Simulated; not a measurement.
## NaHg2 (C15 type) from its elements: all-electron against pseudopotential results

```
Na Hg
1.0
     0.00000    4.20875    4.20875
     4.20875    0.00000    4.20875
     4.20875    4.20875    0.00000
Na Hg
2 4
Direct
  0.12500 0.12500 0.12500
  0.87500 0.87500 0.87500
  0.50000 0.50000 0.50000
  0.50000 0.50000 0.00000
  0.50000 0.00000 0.50000
  0.00000 0.50000 0.50000
```

The cell comes from a relaxation on PAW files under the same functional, begun from a prototype that needn't be the stable phase.

All numbers are PBEsol results (scalar-relativistic) from the program, with a Γ-centred 6×6×6 k mesh, Fermi–Dirac smearing of 0.05 eV, no spin polarisation. Methods: LAPW: all electrons, basis error target 1 meV/atom; PAW: frozen-core files, cutoff 420 eV.

The elements are taken as Hg alpha-Hg, Na bcc, each relaxed on PAW files under the same functional and computed by the same method as the compound; zero-point and thermal terms are left out.

Spin–orbit coupling is left out, which matters for the heavy atoms. The PAW files were made under PBE.

Question: What is the formation energy by LAPW, and how far do the other methods lie from it?

Answer: -0.187 eV/atom; PAW -0.1 meV/atom. The compound is bound against these elements; other compounds of the system weren't compared.

Question: Give the LAPW value for one formula unit in kJ/mol.

Answer: -0.187 eV/atom × 3 atoms × 96.485 kJ/(mol·eV) = -54.1 kJ/mol, at zero temperature and without zero-point motion.

Question: What Bader charges does the PAW density give?

Answer: Na1 +0.79 e, Hg3 -0.40 e.

Of two timed runs behind this (inputs of 6 atoms), the shorter took 30 s of wall time and the longer 1.9 min, on 2 threads of Intel Xeon Platinum 8259CL (Skylake/Cascade Lake). Launch command: `dft run input.yaml --threads 2 --pin off --max-ram 5120MiB --backend cpu --events-out ev --progress --plain --runs-dir out`. The hosts were shared, so the times are rough. The program was a development build.
